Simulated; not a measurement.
# A plane-wave run on EuAl2Si2

The input, for the program (plane waves, PAW):

```yaml
crystal:
  lattice:
    - [6.094164, 3.586845, -0.079936]
    - [-2.058621, 3.634014, -0.046966]
    - [-0.028621, -0.11068, 7.163636]
  atoms:
    - { symbol: Eu, position: [0.997025, 0.024659, 0.992486], spin: 7.0 }
    - { symbol: Eu, position: [0.508386, 0.523248, 0.969965], spin: -7.0 }
    - { symbol: Si, position: [0.170421, 0.487205, 0.272011] }
    - { symbol: Si, position: [0.64228, 0.011272, 0.246757] }
    - { symbol: Si, position: [0.335155, 0.97221, 0.746161] }
    - { symbol: Si, position: [0.835784, 0.51931, 0.734227] }
    - { symbol: Al, position: [0.170593, 0.518895, 0.632728] }
    - { symbol: Al, position: [0.655226, 0.041493, 0.642997] }
    - { symbol: Al, position: [0.320924, 0.9855, 0.364454] }
    - { symbol: Al, position: [0.850767, 0.47966, 0.387523] }
kpoints:
  mp_grid: { grid: [3, 4, 3], shift: [0.5, 0.0, 0.5] }
magnetization:
  spin_polarized: true
scf:
  occupations: { method: cold, width: 0.1478 }
  lower_state_search: "off"
  max_iter: 200
hamiltonian:
  pseudopotentials: { kind: paw }
  xc: r2scan
  hubbard:
    projectors: all-electron-ortho-atomic
    sites: [{ species: Eu, l: f, u: 4.02, j: 0.98 }]
basis:
  ecutwfc: 500
  fft_grid_basis: typed
output:
  forces: true
  stress: true
  eigenvalues: true
  bader: true
  populations: true
  elf: true
  write_potential: true
  volumetric_format: npy
  dos:
    e_range: [-12, 8]
    de: 0.05
    projected: { site_lists: { Al: [Al], Eu: [Eu], Si: [Si] } }
checkpoint:
  read: saved_state
```

The run starts from an earlier solution of this cell. Magnetic state (reached from a saved solution, and it need not be the lowest): Eu1 up, Eu2 down.

Output (shortened):

```
SCF iter   1: F=—  Δρ=7.67e-3  dr2=3.94e-2  dr2_τ=5.05e-3  dr2_m=1.03e-1  M=-0.086 μB ∫|m|=3.226 μB
SCF iter   2: F=—  S|Δr|=    0.00e0  Δρ=5.33e-3  dr2=2.37e-3  dr2_τ=9.10e-3  dr2_m=5.36e-2  M=-0.083 μB ∫|m|=3.205 μB  κ⁻¹=1.0e0(r=1)
SCF iter   3: F=—  S|Δr|=    0.00e0  Δρ=3.78e-3  dr2=4.70e-4  dr2_τ=4.47e-3  dr2_m=2.72e-2  M=-0.081 μB ∫|m|=3.199 μB  κ⁻¹=2.4e-2(r=2)
SCF iter   4: F=—  S|Δr|=    0.00e0  Δρ=2.69e-3  dr2=4.64e-4  dr2_τ=2.22e-3  dr2_m=1.38e-2  M=-0.079 μB ∫|m|=3.195 μB  κ⁻¹=2.0e-3(r=3)
SCF iter   5: F=—  S|Δr|=    0.00e0  Δρ=1.93e-3  dr2=6.78e-4  dr2_τ=1.12e-3  dr2_m=7.02e-3  M=-0.077 μB ∫|m|=3.193 μB  κ⁻¹=8.2e-5(r=4)
SCF iter   6: F=—  S|Δr|=    0.00e0  Δρ=1.40e-3  dr2=9.20e-4  dr2_τ=5.49e-4  dr2_m=3.59e-3  M=-0.076 μB ∫|m|=3.190 μB
SCF iter   7: F=—  S|Δr|=    0.00e0  Δρ=3.24e-4  dr2=8.08e-4  dr2_τ=1.99e-5  dr2_m=8.75e-5  M=-0.074 μB ∫|m|=3.188 μB  κ⁻¹=1.0e0(r=1)
SCF iter   8: F=—  S|Δr|=    0.00e0  Δρ=1.92e-4  dr2=5.38e-4  dr2_τ=9.80e-7  dr2_m=2.76e-7  M=-0.074 μB ∫|m|=3.188 μB  κ⁻¹=7.8e-3(r=2)
SCF iter   9: F=—  S|Δr|=    0.00e0  Δρ=5.86e-5  dr2=4.22e-5  dr2_τ=2.55e-7  dr2_m=1.23e-6  M=-0.073 μB ∫|m|=3.187 μB  κ⁻¹=2.2e-3(r=3)
SCF iter  10: F=—  S|Δr|=    0.00e0  Δρ=3.88e-5  dr2=1.59e-5  dr2_τ=5.99e-8  dr2_m=9.53e-8  M=-0.073 μB ∫|m|=3.187 μB  κ⁻¹=4.9e-4(r=4)
SCF iter  11: F=—  S|Δr|=    0.00e0  Δρ=2.13e-5  dr2=4.41e-6  dr2_τ=2.10e-8  dr2_m=8.88e-8  M=-0.074 μB ∫|m|=3.187 μB  κ⁻¹=2.8e-4(r=5)
SCF iter  12: F=—  S|Δr|=    0.00e0  Δρ=8.48e-6  dr2=4.41e-7  dr2_τ=3.47e-9  dr2_m=4.59e-8  M=-0.074 μB ∫|m|=3.187 μB  κ⁻¹=6.8e-5(r=6)
SCF iter  13: F=—  S|Δr|=    0.00e0  Δρ=4.94e-6  dr2=2.10e-7  dr2_τ=9.05e-10  dr2_m=5.93e-9  M=-0.074 μB ∫|m|=3.187 μB  κ⁻¹=1.4e-5(r=7)
SCF iter  14: F=-22280.8335 eV  S|Δr|=    0.00e0  Δρ=3.00e-6  dr2=9.21e-8  dr2_τ=2.26e-10  dr2_m=2.28e-9  M=-0.074 μB ∫|m|=3.187 μB
Magnetization: -0.0737 μB (30.9631 up, 31.0369 down)
Absolute magnetization: 6.3320 μB (∫|ρ↑−ρ↓|, with the PAW one-centre terms)
Spin contamination: 7.0009 ħ² per cell (⟨S²⟩ above its minimum at these occupations)
Per-site moments (μB) at R_I (Å): [(1.0054, 1.2366), (-1.0236, 1.1342), (-0.0003, 1.0005), (-0.0172, 1.0092), (-0.0017, 0.9727), (-0.0002, 1.0128), (0.0006, 0.9727), (0.0006, 0.9986), (0.0009, 1.0005), (-0.0028, 1.0006)]
Free energy (F): -22280.8335 eV
Harris-Foulkes:  -22280.8335 eV  (|F-HF|=1.86e-8)
Internal energy: -22280.8407 eV  (E = F + TS)
E sigma→0 (E₀):  -22280.8359 eV
Entropy (-TS):   0.0071 eV (0.715 meV/atom)
Fermi energy:    8.2842 eV
Step filling:    the computed levels leave a gap of 0.0089 eV = 0.1 smearing widths at the electron count; against every level under it full and every level over it empty, smearing changes F+E_penalty+E_count by -0.397 meV and its σ→0 estimate by -2.779 meV
--- Per-component energies (eV) ---
  E_band       = -31.0709
  E_kinetic    = 968.6891
  E_local      = -5382.3572  (includes V_loc(G=0)·N_el)
  E_nonlocal   = 1083.1641
  E_hartree    = 2266.3614
  E_xc         = -698.3523
  E_vxc        = -777.9814  (∫ρ·V_xc dr)
  E_hubbard    = -7.5004  (on-site DFT+U / exact-exchange correction)
  E_vhub       = -36.0680  (the Hubbard potential's part of the band-sum identity)
  E_paw        = -16779.8387  (= ΣΔE_a)
  E_vpaw       = -457.5550  (= ΣTr[D̂ρ^β])
  E_aug_tail   = 0.0000  (compensation charges beyond the density's cutoff)
  E_vtau       = 38.3166  (kinetic-family band-sum trace: ∫τ·v_τ [+ j·A + Jᵃ·Aᵃ] dr)
  E_ewald      = -3731.0220
  E_core_change = 0.0153  (= ΣΔE_core)
  E_smearing   = 0.0071  (= −TS)
--- Forces (eV/Å), atoms counted from 1 ---
  atom   1  Eu     0.1424    -0.2370     0.5560
  atom   2  Eu     0.1324    -0.6932     1.4137
  atom   3  Si    -0.2345     0.1194    -0.1414
  atom   4  Si     1.1691     0.5240     1.3425
  atom   5  Si    -1.4282     1.4619    -0.8164
  atom   6  Si    -0.2090     0.4151    -0.3682
  atom   7  Al     0.5799    -1.0967    -0.3963
  atom   8  Al     0.8072    -0.4494    -1.1903
  atom   9  Al     0.3803     0.3719     0.5684
  atom  10  Al    -1.3398    -0.4159    -0.9678
--- Stress (GPa, compression-positive) ---
        4.1645       1.1454      -0.3602
        1.1465       3.7496       1.4819
       -0.3622       1.4826       0.8079
  P = ⅓ Tr σ = 2.9073 GPa (29.073 kbar)
--- Löwdin populations: 10 sites ---
  site symbol       q [e]    m [muB]
     0     Eu     16.8450     1.0238
     1     Eu     16.9907    -1.0451
     2     Si      4.3706    -0.0003
     3     Si      4.2703    -0.0437
     4     Si      4.2776    -0.0096
     5     Si      4.3064     0.0015
     6     Al      2.6559     0.0006
     7     Al      2.6481     0.0028
     8     Al      2.6717     0.0046
     9     Al      2.6919    -0.0078
  spilling = 0.0044 (of n_electrons = 62.0000)
--- Bader charges: 10 sites ---
  site symbol  charge [e]  shift [e]    m [muB]
     0     Eu      1.2443     0.0000     1.0148
     1     Eu      1.1911     0.0001    -1.0397
     2     Si     -2.5394     0.0025     0.0033
     3     Si     -2.0448     0.0037    -0.0471
     4     Si     -2.3831     0.0028    -0.0082
     5     Si     -2.5212     0.0025     0.0034
     6     Al      1.8213     0.0029     0.0011
     7     Al      1.7213     0.0027     0.0011
     8     Al      1.8466     0.0025     0.0014
     9     Al      1.6640     0.0035    -0.0038
```

Origin: a strained cell with displaced atoms, so it need not be a known compound. Caveats: the k mesh is coarse if the cell is a metal; atoms or cell far from equilibrium.

The run behind this (10 atoms in its input) needed 96 s of wall time on 2 threads (processor not recorded). The program was a development build.
